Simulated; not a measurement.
All numbers below come from DFT PBE, scalar-relativistic, plane waves, PAW. All cells share a 420 eV cutoff and Γ-centred k meshes spaced about 0.3 Å⁻¹ or finer (0.25 for metals, 2π included). No spin polarisation.

All energies are static (0 K, no zero-point motion).

Two relaxed structures of Ga4SnS3:

A. Space group P-3m1 (No. 164), trigonal, a = 3.845 Å, c = 13.891 Å. Ga on its first site is surrounded by 3 S at 2.69 Å and 3 Ga at 3.03 Å; around Ga on its second site lie 3 S at 2.69 Å and 3 Ga at 3.03 Å; around Sn lie 6 S at 2.89 Å; S on a site of symmetry -3m is surrounded by 6 Ga at 2.69 Å; S on a site of symmetry 3m is surrounded by 3 Ga at 2.69 Å and 3 Sn at 2.89 Å.

B. Space group P4/mmm (No. 123), tetragonal, a = 3.921 Å, c = 10.585 Å. Ga on a site of symmetry 4mm is surrounded by 1 S at 2.50 Å, 4 S at 2.77 Å and 1 Sn at 2.80 Å; around Ga on a site of symmetry 4/mmm lie 4 Sn at 2.77 Å and 2 S at 2.89 Å; Ga on a second site of symmetry 4/mmm has 2 S at 2.40 Å and 4 S at 2.77 Å; around Sn lie 6 Ga at 2.77–2.80 Å; S on a site of symmetry 4mm is surrounded by 1 Ga at 2.40 Å and 5 Ga at 2.77–2.89 Å; 1 more site not described.

Question: Which is lower in energy, and by how much?

Answer: B is lower, by 8 meV/atom. A has space group P-3m1 (No. 164), 22.2 Å³/atom and no gap on its mesh; B has space group P4/mmm (No. 123), 20.3 Å³/atom and no gap. Counting S atoms around Ga and Sn (those within 1.25 times the shortest such distance or 1.15 times the sum of covalent radii; the shortest distance is added where it is long for a bond; a slash parts the counts of unlike sites), A has Ga 3 from 2.7 Å, Sn 6 from 2.9 Å and B has Ga 2 from 2.9 Å/1+4/2+4, Sn 8 from 4.0 Å. The denser one is the lower, and pressure would at first widen the difference. Both come from trial cells of a structure search, whose lowest cell (P-3m1, 25.7 Å³/atom) lies 154 meV/atom below the lower of the two.

The k mesh leaves some 4 meV/atom of noise in the energy of each metallic cell. Cells relaxed within their symmetry can be saddle points. Some structure types and database cells were kept out of the candidates from the start, so a known form may be missing.

The two cells are close to degenerate, so the preference for B is tentative, although they bond quite differently. In A, tin has sulfur as its nearest neighbour. In B it sits among gallium in an intermetallic-like region, while sulfur binds only to gallium, with its shortest contact at 2.40 Å. B thus gives up Sn–S contacts for metal–metal bonding and some stronger Ga–S bonds, a trade that probably almost cancels in energy.

The composition is metal-rich: sulfur can take up only part of the cation valence electrons. Formally, Ga(I) and Sn(II) would balance the charge, but the missing gaps suggest that the remaining s and p electrons occupy overlapping metal bands rather than localised lone pairs or Ga–Ga pair bonds. The much lower and more open cell may allow such localisation, and neither A nor B is a candidate for the ground state. Dispersion forces, absent from plain PBE, would probably favour the denser B over A.

Timing: 3 of the runs behind this (PBE cell relaxation; inputs of 8 to 16 atoms) took 59 s to 2.8 min of wall time each, on one thread of AMD EPYC 9R45 (Zen 5). Launch command: `dft run input.yaml --threads 1 --pin off --max-ram 2560MiB --backend cpu --events-out ev --progress --plain --runs-dir out`. The hosts were shared, so the times are rough. The program was a development build.
